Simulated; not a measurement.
How far is this LiBH₄ from the hull?

These are results of an electronic-structure code, DFT PBE, scalar-relativistic, plane waves, PAW, not measurements. Settings: cutoff 420 eV, Γ-centred meshes spaced at most about 0.3 Å⁻¹ (2π included), Gaussian smearing. No spin polarisation.

The zero of energy is the elements' standard structures at the same level (H₂ as a molecule); no fitted shifts are applied.

These are static total energies at zero pressure. No dispersion correction is applied, so the spacing and binding between layers, chains or molecules are poorly described (P2/m), and this can change margins and order among such cells. With hydrogen, zero-point motion can shift formation energies by some tens of meV/atom.

The competitors are the elements and 6 reference phases of this chemical system (from databases or known types: B5H9, BH3, LiB, LiB3, LiBH4, LiH), relaxed at the same level; some compounds that the Crystallography Open Database lists (B3H4, B3H5, LiB5H5, LiB6H6) aren't among them, so the margin is a lower bound.

The candidate was reached from: ZrTiSe4 type (P2/m).

```cif
data_structure
_symmetry_space_group_name_H-M 'P2/m'
_symmetry_Int_Tables_number 10
_cell_length_a 4.2813
_cell_length_b 2.4009
_cell_length_c 4.6314
_cell_angle_alpha 90.000
_cell_angle_beta 94.736
_cell_angle_gamma 90.000
_cell_volume 47.44
loop_
_atom_site_label
_atom_site_type_symbol
_atom_site_symmetry_multiplicity
_atom_site_Wyckoff_symbol
_atom_site_fract_x
_atom_site_fract_y
_atom_site_fract_z
_atom_site_occupancy
Li1 Li 1 e 0.50000 0.50000 0.00000 1
B1 B 1 a 0.00000 0.00000 0.00000 1
H1 H 2 m 0.25004 0.00000 0.18206 1
H2 H 2 n 0.10350 0.50000 0.83222 1
```

**Question.** Where does it stand against these competitors?

**Answer.** Not the lowest form: another structure of the same formula lies lower. Its formation energy is 0.163 eV/atom. The lowest competing phase at this composition is this:

```tsv
phase	space group	source	share of atoms	ΔE_f (eV/atom)
LiBH4	Pnma (No. 62)	Materials Project	1.0000	-0.338
```

The candidate lies 0.50 eV/atom above this phase. Its margin to the true hull is at least that. The candidate matches no cell in the subsets of the Crystallography Open Database and the Materials Project at hand. A phase this far over the hull is unlikely to be made.
